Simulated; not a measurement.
Level of theory: DFT PBE, scalar-relativistic, plane waves, PAW. All cells share a 420 eV cutoff and Γ-centred k meshes spaced at most about 0.3 Å⁻¹ (about 0.25 or finer for metals, 2π included). No spin polarisation.

All energies are static (0 K, no zero-point motion).

Two forms of Ge2F were relaxed alike.

1.

```
Ge F
1.0
     2.79222    0.00000    0.00000
     0.00000    2.79222    0.00000
     0.00000    0.00000   12.82971
Ge F
4 2
Cartesian
  0.0000 1.3961 1.9303
  0.0000 1.3961 8.3452
  1.3961 0.0000 4.4845
  1.3961 0.0000 10.8994
  0.0000 0.0000 0.0000
  1.3961 1.3961 6.4149
```

2.

```
Ge F
1.0
     0.00000    2.57869    6.59068
     1.43844    0.00000    6.59068
     1.43844    2.57869    0.00000
Ge F
2 1
Direct
  0.35200 0.35200 0.64800
  0.64800 0.64800 0.35200
  0.00000 0.00000 0.00000
```

Task: Which form is favoured at zero pressure, and by what margin per atom?

Result: Cell 1 is lower, by 49 meV/atom. Cell 1 has space group P4_2/nmc (No. 137), 16.7 Å³/atom and no gap on its mesh; cell 2 has space group Fmmm (No. 69), 16.3 Å³/atom and no gap. Counting F atoms around Ge (those within 1.25 times the shortest such distance or 1.15 times the sum of covalent radii; the shortest distance is added where it is long for a bond), cell 1 and cell 2 both have Ge 2 from 2.4 Å. Both come from invented guesses. The lowest form computed isn't among them: it has space group Immm (No. 71), 17.3 Å³/atom and lies 99 meV/atom below the best shown.

Weakly bound directions are ill-defined at this level, which has no dispersion term (P4_2/nmc, Fmmm), and this can change margins and order among such cells. In Fmmm an odd number of electrons in the primitive cell allows no gap without spin; a larger cell or a magnetic state could open one. Cells relaxed within their symmetry can be saddle points. Some types were kept out of the candidates beforehand, so the set may lack a known form.
